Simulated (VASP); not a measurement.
# Li2S in VASP: one cell, several levels of theory, part 2 of 2

VASP 6.6.1, plane waves, PAW. Earlier steps stand in the parts before.

### Step 3. r2SCAN

The input, INCAR:

```
ENCUT = 520.000000
SIGMA = 0.010000
EDIFF = 1.00e-07
ALGO = Normal
METAGGA = R2SCAN
PREC = Accurate
IBRION = -1
ISIF = 2
ISMEAR = 0
NBANDS = 13
NELM = 120
NSW = 0
LASPH = .TRUE.
LCHARG = .TRUE.
LELF = .TRUE.
LWAVE = .FALSE.
LREAL = .FALSE.
```

The input, KPOINTS:

```
KPOINTS created by Atomic Simulation Environment
0
Gamma
8 8 8
0 0 0
```

The input, KPOINTS_OPT:

```
special points
7
Reciprocal
0.0000000000 0.0000000000 0.0000000000 1
0.5000000000 0.0000000000 0.5000000000 1
0.6250000000 0.2500000000 0.6250000000 1
0.3750000000 0.3750000000 0.7500000000 1
0.5000000000 0.5000000000 0.5000000000 1
0.5000000000 0.2500000000 0.7500000000 1
0.0000000000 0.5000000000 0.5000000000 1
```

The input, POSCAR:

```
S  Li
 1.0000000000000000
     0.0000000000000000    2.7741618611000001    2.8795675376999998
     2.7741618611000001    0.0000000000000000    2.8795675376999998
     2.7741618611000001    2.7741618611000001    0.0000000000000000
 S   Li
   1   2
Cartesian
  0.0000000000000000  0.0000000000000000  0.0000000000000000
  1.3870809305500000  1.3870809305500000  1.4397837688499999
  4.1612427916500003  4.1612427916500003  4.3193513065499998
```

Launch:

```sh
> mpirun -np 1 vasp_std
```

Printed to the terminal (iteration lines stand in OSZICAR):

```text
POSCAR found type information on POSCAR S Li
 POSCAR found :  2 types and       3 ions
 -----------------------------------------------------------------------------
|                                                                             |
|                                                                             |
|     You enforced a specific xc type in the INCAR file but a different       |
|     I HOPE YOU KNOW WHAT YOU ARE DOING!                                     |
|                                                                             |
 -----------------------------------------------------------------------------

 LDA part: xc-table for (None), standard interpolation
 POSCAR, INCAR and KPOINTS ok, starting setup
 FFT: planning ... GRIDC
 FFT: planning ... GRID_SOFT
 FFT: planning ... GRID
 WAVECAR not read
 entering main loop
 Start KPOINTS_OPT (optional k-point list driver)
k-point batch [1-7\7]
```

OSZICAR:

```text
N       E                     dE             d eps       ncg     rms          rms(c)
DAV:   1     0.420240620436E+02    0.42024E+02   -0.55685E+03  1534   0.940E+02
DAV:   2    -0.114585661496E+02   -0.53483E+02   -0.50233E+02  1858   0.199E+02
DAV:   3    -0.192278665880E+02   -0.77693E+01   -0.77123E+01  2934   0.501E+01
DAV:   4    -0.194088075142E+02   -0.18094E+00   -0.18089E+00  2046   0.106E+01
DAV:   5    -0.194119017810E+02   -0.30943E-02   -0.30941E-02  2460   0.119E+00    0.415E+00
DAV:   6    -0.173321044401E+02    0.20798E+01   -0.71228E-01  2143   0.560E+00    0.409E+00
DAV:   7    -0.173563669130E+02   -0.24262E-01   -0.22572E-01  1759   0.270E+00    0.204E+00
DAV:   8    -0.173625491385E+02   -0.61822E-02   -0.11627E-02  1864   0.834E-01    0.469E-01
DAV:   9    -0.173634069083E+02   -0.85777E-03   -0.30715E-03  1779   0.439E-01    0.334E-01
DAV:  10    -0.173634434917E+02   -0.36583E-04   -0.20714E-04  2389   0.113E-01    0.460E-01
DAV:  11    -0.173634431962E+02    0.29551E-06   -0.27956E-05  1824   0.476E-02    0.229E-01
DAV:  12    -0.173634160792E+02    0.27117E-04   -0.34987E-05  1959   0.435E-02    0.577E-02
DAV:  13    -0.173634132361E+02    0.28431E-05   -0.49498E-06  2021   0.197E-02    0.308E-02
DAV:  14    -0.173634078041E+02    0.54320E-05   -0.14091E-06  1843   0.132E-02    0.363E-03
DAV:  15    -0.173634059430E+02    0.18611E-05   -0.12829E-07  2124   0.400E-03    0.130E-03
DAV:  16    -0.173634043308E+02    0.16122E-05   -0.40369E-08  1579   0.229E-03    0.853E-04
DAV:  17    -0.173634042306E+02    0.10019E-06   -0.18478E-09   922   0.417E-04    0.572E-04
DAV:  18    -0.173634043256E+02   -0.94944E-07   -0.82310E-10   892   0.335E-04
   1 F= -.17363404E+02 E0= -.17363404E+02  d E =-.241183E-11
       N       E                     dE             ncg
DAV:   1     0.908506800634E+03   -0.38029E+04      182
DAV:   2     0.514469565097E+03   -0.39404E+03      207
DAV:   3     0.461328915108E+03   -0.53141E+02      354
DAV:   4     0.460314782640E+03   -0.10141E+01      240
DAV:   5     0.460283562671E+03   -0.31220E-01      280
DAV:   6     0.460283291419E+03   -0.27125E-03      235
DAV:   7     0.460283279467E+03   -0.11952E-04      314
DAV:   8     0.460283279224E+03   -0.24370E-06      233
DAV:   9     0.460283279216E+03   -0.72746E-08      242
```

From OUTCAR:

```text
k-points           NKPTS =     59   k-points in BZ     NKDIM =     59   number of bands    NBANDS=     13

   NELECT =      12.0000    total number of electrons

   dimension x,y,z NGX =    30 NGY =   30 NGZ =   30
   dimension x,y,z NGXF=    60 NGYF=   60 NGZF=   60

  energy-cutoff  :      520.00
  volume of cell :       44.32
      direct lattice vectors                 reciprocal lattice vectors
     0.000000000  2.774161861  2.879567538    -0.180234617  0.180234617  0.173637185
     2.774161861  0.000000000  2.879567538     0.180234617 -0.180234617  0.173637185
     2.774161861  2.774161861  0.000000000     0.180234617  0.180234617 -0.173637185

 k-points in reciprocal lattice and weights: KPOINTS created by Atomic Simulation Env
   0.00000000  0.00000000  0.00000000       0.002
   0.12500000  0.00000000  0.00000000       0.016
   0.25000000  0.00000000  0.00000000       0.016
   0.37500000  0.00000000  0.00000000       0.016
   0.50000000  0.00000000  0.00000000       0.008
   0.12500000  0.12500000  0.00000000       0.004
   0.25000000  0.12500000  0.00000000       0.016
   0.37500000  0.12500000  0.00000000       0.016
[... 51 more k-points ...]

 E-fermi :   1.5462

 k-point     1 :       0.0000    0.0000    0.0000
  band No.  band energies     occupation
      1     -44.0924      2.00000
      2     -44.0432      2.00000
      3     -10.1330      2.00000
      4       1.3673      2.00000
      5       1.5061      2.00000
      6       1.5062      2.00000
      7       6.7284      0.00000
      8       8.3499      0.00000
      9       8.3503      0.00000
     10       8.4787      0.00000
     11      12.9862      0.00000
     12      13.6491      0.00000
     13      14.5053      0.00000

 k-point     2 :       0.1250    0.0000    0.0000
  band No.  band energies     occupation
      1     -44.0904      2.00000
      2     -44.0449      2.00000
      3     -10.0713      2.00000
      4       0.8495      2.00000
      5       1.3140      2.00000
      6       1.4244      2.00000
      7       7.1454      0.00000
      8       8.6151      0.00000
      9       8.6210      0.00000
     10       8.8507      0.00000
     11      12.1713      0.00000
     12      12.6737      0.00000
     13      15.2360      0.00000

 k-point     3 :       0.2500    0.0000    0.0000
  band No.  band energies     occupation
      1     -44.0846      2.00000
      2     -44.0499      2.00000
      3      -9.9128      2.00000
      4      -0.2879      2.00000
      5       1.0834      2.00000
      6       1.2466      2.00000
      7       7.8038      0.00000
      8       8.8770      0.00000
      9       9.0247      0.00000
     10       9.7961      0.00000
     11      12.0394      0.00000
     12      12.1770      0.00000
     13      15.8119      0.00000

 k-point     4 :       0.3750    0.0000    0.0000
  band No.  band energies     occupation
      1     -44.0762      2.00000
      2     -44.0574      2.00000
      3      -9.7379      2.00000
      4      -1.2106      2.00000
      5       0.8853      2.00000
      6       1.0909      2.00000
      7       8.2849      0.00000
      8       8.7562      0.00000
      9       8.9569      0.00000
     10      10.5584      0.00000
     11      13.2430      0.00000
     12      13.4257      0.00000
     13      16.4500      0.00000

 k-point     5 :       0.5000    0.0000    0.0000
  band No.  band energies     occupation
      1     -44.0667      2.00000
      2     -44.0666      2.00000
      3      -9.6597      2.00000
      4      -1.5575      2.00000
      5       0.8098      2.00000
      6       1.0318      2.00000
      7       8.3327      0.00000
      8       8.8196      0.00000
      9       8.8342      0.00000
     10      10.8027      0.00000
     11      15.1880      0.00000
     12      15.4489      0.00000
     13      15.5736      0.00000

 k-point     6 :       0.1250    0.1250    0.0000
  band No.  band energies     occupation
      1     -44.0904      2.00000
      2     -44.0448      2.00000
      3     -10.0580      2.00000
      4       0.9048      2.00000
      5       1.2368      2.00000
      6       1.2369      2.00000
      7       7.2001      0.00000
      8       8.6270      0.00000
      9       8.9088      0.00000
     10       8.9091      0.00000
     11      11.1445      0.00000
     12      13.9022      0.00000
     13      15.9583      0.00000

 k-point     7 :       0.2500    0.1250    0.0000
  band No.  band energies     occupation
      1     -44.0866      2.00000
      2     -44.0480      2.00000
      3      -9.9375      2.00000
      4       0.0796      2.00000
      5       0.9996      2.00000
      6       1.0477      2.00000
      7       7.5851      0.00000
      8       8.9709      0.00000
      9       9.3594      0.00000
     10       9.4612      0.00000
     11      11.1585      0.00000
     12      13.5739      0.00000
     13      16.2923      0.00000

 k-point     8 :       0.3750    0.1250    0.0000
  band No.  band energies     occupation
      1     -44.0798      2.00000
      2     -44.0540      2.00000
      3      -9.7672      2.00000
      4      -0.8680      2.00000
      5       0.7847      2.00000
      6       0.8535      2.00000
      7       7.9582      0.00000
      8       8.9871      0.00000
      9       9.5782      0.00000
     10      10.2134      0.00000
     11      12.3908      0.00000
     12      14.1473      0.00000
     13      16.4785      0.00000

 k-point     9 :       0.5000    0.1250    0.0000
  band No.  band energies     occupation
      1     -44.0712      2.00000
      2     -44.0621      2.00000
      3      -9.6475      2.00000
      4      -1.4066      2.00000
      5       0.5456      2.00000
      6       0.8624      2.00000
      7       8.1568      0.00000
      8       9.0529      0.00000
      9       9.3558      0.00000
     10      11.0793      0.00000
     11      13.8086      0.00000
     12      15.0168      0.00000
     13      16.0507      0.00000

 k-point    10 :      -0.3750    0.1250    0.0000
  band No.  band energies     occupation
      1     -44.0711      2.00000
      2     -44.0622      2.00000
      3      -9.6647      2.00000
      4      -1.3249      2.00000
      5       0.4461      2.00000
      6       1.0167      2.00000
      7       8.4326      0.00000
      8       8.9266      0.00000
      9       9.2993      0.00000
     10      10.8466      0.00000
     11      12.6990      0.00000
     12      15.2726      0.00000
     13      15.9645      0.00000

 k-point    11 :      -0.2500    0.1250    0.0000
  band No.  band energies     occupation
      1     -44.0798      2.00000
      2     -44.0541      2.00000
      3      -9.8053      2.00000
      4      -0.6589      2.00000
      5       0.5392      2.00000
      6       1.2456      2.00000
      7       8.3149      0.00000
      8       8.9765      0.00000
      9       9.3935      0.00000
     10       9.9257      0.00000
     11      11.1617      0.00000
     12      14.2521      0.00000
     13      16.3829      0.00000

 k-point    12 :      -0.1250    0.1250    0.0000
  band No.  band energies     occupation
      1     -44.0866      2.00000
      2     -44.0481      2.00000
      3      -9.9720      2.00000
      4       0.2724      2.00000
      5       0.8481      2.00000
      6       1.4246      2.00000
      7       7.6498      0.00000
      8       8.9344      0.00000
      9       9.0249      0.00000
     10       9.2063      0.00000
     11      11.3598      0.00000
     12      13.0646      0.00000
     13      15.7216      0.00000

 k-point    13 :       0.2500    0.2500    0.0000
  band No.  band energies     occupation
      1     -44.0854      2.00000
      2     -44.0488      2.00000
      3      -9.8679      2.00000
      4       0.0511      2.00000
      5       0.6916      2.00000
      6       0.6917      2.00000
      7       6.9165      0.00000
      8       9.0031      0.00000
      9      10.3092      0.00000
     10      10.3095      0.00000
     11      11.2206      0.00000
     12      14.6324      0.00000
     13      17.4930      0.00000

 k-point    14 :       0.3750    0.2500    0.0000
  band No.  band energies     occupation
      1     -44.0812      2.00000
      2     -44.0524      2.00000
      3      -9.7371      2.00000
      4      -0.5306      2.00000
      5       0.4082      2.00000
      6       0.4993      2.00000
      7       6.7335      0.00000
      8       9.5001      0.00000
      9      10.5689      0.00000
     10      10.8541      0.00000
     11      12.7033      0.00000
     12      15.1209      0.00000
     13      17.3172      0.00000

[... the tables of k-points 15 to 59 left out ...]

  Total        0.6514816      0.6514816     -0.0697653      0.0000000      0.0000000     -0.0000000
  in kB       23.5500511     23.5500511     -2.5219073      0.0000000      0.0000000     -0.0000000
  external PRESSURE =      14.8593983 kB  Pullay stress =       0.0000000 kB

 POSITION                                       TOTAL-FORCE (eV/Angst)
 -----------------------------------------------------------------------------------
      0.00000      0.00000      0.00000         0.000000     -0.000000     -0.000000
      1.38708      1.38708      1.43978         0.000000      0.000000      0.000000
      4.16124      4.16124      4.31935        -0.000000     -0.000000     -0.000000
 -----------------------------------------------------------------------------------
    total drift:                                0.000000     -0.000000      0.000000

  FREE ENERGIE OF THE ION-ELECTRON SYSTEM (eV)
  ---------------------------------------------------
  free  energy   TOTEN  =       -17.3634043256 eV

  energy  without entropy=      -17.3634043256  energy(sigma->0) =      -17.36340433
```

Hardware: 1 MPI rank of Intel Xeon Platinum 8488C, shared host.

The levels at the points of KPOINTS_OPT are read from vasprun.xml.

Levels at the named points, in eV from the top of band v (v: the last filled band by count, c: the next):

```tsv
point	v−1	v	c	c+1
Γ	0.00	0.00	5.22	6.84
X	-1.63	-1.62	3.73	7.91
U	-2.05	-1.34	5.00	8.87
K	-2.17	-1.14	5.24	9.13
L	-0.70	-0.47	6.83	7.31
W	-1.90	-1.87	6.04	8.36
```

r2SCAN gives an indirect gap of 3.73 eV, from Γ to X; the least direct gap is 5.22 eV. The pressure is 1.49 GPa; the forces vanish within 0.01 eV/Å.

### Step 4. Summary

This closing draws on all 2 parts.

| level | gap (eV) | pressure (GPa) | unnamed code: gap (eV) | unnamed code: pressure (GPa) |
| --- | --- | --- | --- | --- |
| PBE | 3.26 | 1.97 | 3.26 | 2.06 |
| r2SCAN | 3.73 | 1.49 | 3.74 | 1.75 |

In words: The gap runs from 3.26 eV (PBE) to 3.73 eV (r2SCAN). The two programs agree on the gap within 0.03 eV, far less than the spread between functionals. Datasets and cutoffs are each program's own.

Wall-clock times with 3 atoms in the input: PBE single point, 52 s; r2SCAN single point, 2.1 min. They ran on one MPI rank of Intel Xeon Platinum 8488C. This isn't a like-for-like benchmark. The machines were shared with other jobs.
